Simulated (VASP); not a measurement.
# LiH: relaxation of the cell

LiH, Fm-3m (no. 225), 2 atoms in the cell. RevPBE; PAW potentials Li_sv_GW, H_GW (PBE set).

What the run is for: choice of potentials; Relaxation passes: 2.

## Input

INCAR.step1:
```
SYSTEM = LiH
GGA = RE
ISMEAR = 0
SIGMA = 0.03
LWAVE = .FALSE.
LCHARG = .FALSE.
NSW = 60
PREC = Accurate
LASPH = .TRUE.
LREAL = .FALSE.
ALGO = Normal
EDIFF = 1E-7
NELM = 120
GGA_COMPAT = .FALSE.
IBRION = 2
ISIF = 3
EDIFFG = -0.005
NELMIN = 4
ENCUT = 660
EFERMI = MIDGAP
```

INCAR.step3, as INCAR.step1 but for:
```
- NSW = 60
- IBRION = 2
- ISIF = 3
- EDIFFG = -0.005
- NELMIN = 4
+ ISIF = 2
```

KPOINTS:
```
k-points
0
Gamma
  9 9 9
```

POSCAR.step1:
```
LiH
1.0
    0.0000000000      2.0367500000      2.0367500000
    2.0367500000      0.0000000000      2.0367500000
    2.0367500000      2.0367500000      0.0000000000
Li H
1 1
Direct
    0.0000000000      0.0000000000      0.0000000000
    0.5000000000      0.5000000000      0.5000000000
```

Commands (each step's output is kept before the next begins):
```
cat potpaw_PBE.64/Li_sv_GW/POTCAR potpaw_PBE.64/H_GW/POTCAR > POTCAR
cp INCAR.step1 INCAR
cp POSCAR.step1 POSCAR
mpirun -np 1 vasp_std > vasp.out
cp CONTCAR POSCAR
mpirun -np 1 vasp_std > vasp.out
cp CONTCAR POSCAR
cp INCAR.step3 INCAR
mpirun -np 1 vasp_std > vasp.out
```

## Result

- Volume (A^3): 16.660
- Pressure left (GPa): 0.01
- Ionic steps: 4
- SCF steps in all: 49

Ionic steps, the passes one after another, each with its plane waves set up anew:

| Step | Energy (eV) | Volume (A^3/atom) | Pressure (GPa) | SCF steps |
|---|---|---|---|---|
| 1 | -7.80615 | 8.4492 | -0.46 | 13 |
| 2 | -7.80630 | 8.4192 | -0.35 | 5 |
| 3 | -7.80650 | 8.3298 | 0.00 | 5 |
| 4 | -7.80626 | 8.3298 | 0.01 | 13 |

The volume after each pass is 8.3298, 8.3298 A^3/atom.

VASP 6.6.1 took 14 s on 1 core (Intel Xeon Platinum 8488C (Sapphire Rapids)), a shared host.
